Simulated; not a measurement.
Crystal: TePd.

```
Pd Te
1.0
     3.63109    0.00000    0.00000
     0.00000    3.63109    0.00000
     0.00000    0.00000    3.63109
Pd Te
1 1
Direct
  0.00000 0.00000 0.00000
  0.50000 0.50000 0.50000
```

Measurements of this composition are mostly on another form, of space group No. 194.

Base run:

| Property | Result |
| --- | --- |
| Program | unnamed code |
| Functional | LDA |
| Potentials or basis | built-in PAW |
| Cutoff | 420 eV |
| Density cutoff | 1680 eV |
| k mesh | 7 × 7 × 7 |
| Occupations | fermi-dirac, width 0.05 eV |
| Spin | no spin polarisation |
| Hubbard terms | Pd d U = 6 eV |

Its results: band gap on the k mesh none (metal or under the smearing width); pressure -15.7 GPa.

Problem. The run is repeated on the same cell with these changes: hubbard terms from Pd d U = 6 eV to none; hubbard projectors from ortho-atomic (the default) to none. What comes out?

Solution. Band gap on the k mesh none (metal or under the smearing width); pressure -16.6 GPa.

Caveats: the PAW data sets come from PBE, with cores solved anew for the run's functional, which leaves a small shift of forces and pressure; the density of states is complete only up to the lowest level of the last band computed; U without spin polarisation on a metal has little footing (some runs); the U is typed as a test and isn't derived for this compound (some runs).

Not every run made on this cell is shown here.

Of two timed runs behind this (inputs of 2 atoms), the shorter needed 2.6 s of wall time and the longer 3.3 s, on 2 threads of Intel Xeon Platinum 8259CL (Skylake/Cascade Lake). Launch command: `dft run input.yaml --threads 2 --pin off --max-ram 5632MiB --backend cpu --events-out ev --progress --plain --runs-dir out`. The hosts were shared, and the program was a development build.
